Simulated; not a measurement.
**GePd at a changed volume: ⁷³Ge nuclear quadrupole resonance**

Cell: a COD entry, relaxed with PBE at fixed cell and then changed (volume scaled by 0.94, ions relaxed).

Space group Pnma (No. 62); a = 5.6640, b = 3.4099, c = 6.1312 Å.

| site | Wyckoff | site symmetry | x | y | z |
| --- | --- | --- | --- | --- | --- |
| Ge | 4c | .m. | 0.8208 | 0.7500 | 0.5750 |
| Pd | 4c | .m. | 0.9911 | 0.7500 | 0.1864 |

One atom of each set is listed.

Method: Kohn–Sham DFT, PBE, plane waves and PAW, scalar-relativistic, 420 eV cutoff, Γ-centred 8×13×8 k-points, Fermi–Dirac smearing 0.05 eV.

⁷³Ge: I = 9/2, Q = -196.0 mb (year-2017 value). Static lattice, zero field.

(1) The simulated lines lie at 1.44, 2.24, 3.46, 4.62 MHz. What are |C_Q|, η and |V_zz| at Ge?

Results:

(1) For I = 9/2 and η = 0 the lines are |C_Q|/24 times 1, 2, 3 and 4; η shifts the lowest up most. Here |C_Q| = 27.8 MHz, η = 0.17 and |V_zz| = 5.87 × 10²¹ V/m². The calculation gives V_zz negative; the lines don't show the sign. The site has 6 Pd at 2.46–2.57 Å, 2 Ge at 2.81 Å.

The run finds no gap above 0.1 eV (a metal, or nearly one), so the gradients can move by 10 % or more with the k-mesh. Without spin–orbit coupling (the program notes it for Pd) the gradients can shift by some per cent, and by up to a factor of two, as the program warns. At this changed cell the PBE pressure is 19 GPa.

Cost: the run behind this (8 atoms in its input) needed 3.3 min on one thread of Intel Xeon Platinum 8488C (Sapphire Rapids), with a peak memory of 1.5 GiB. The command was `dft run input.yaml --threads 1 --pin off --max-ram 3072MiB --backend cpu --events-out ev --progress --plain --runs-dir out`. The host was shared with other jobs. The program was a development build.
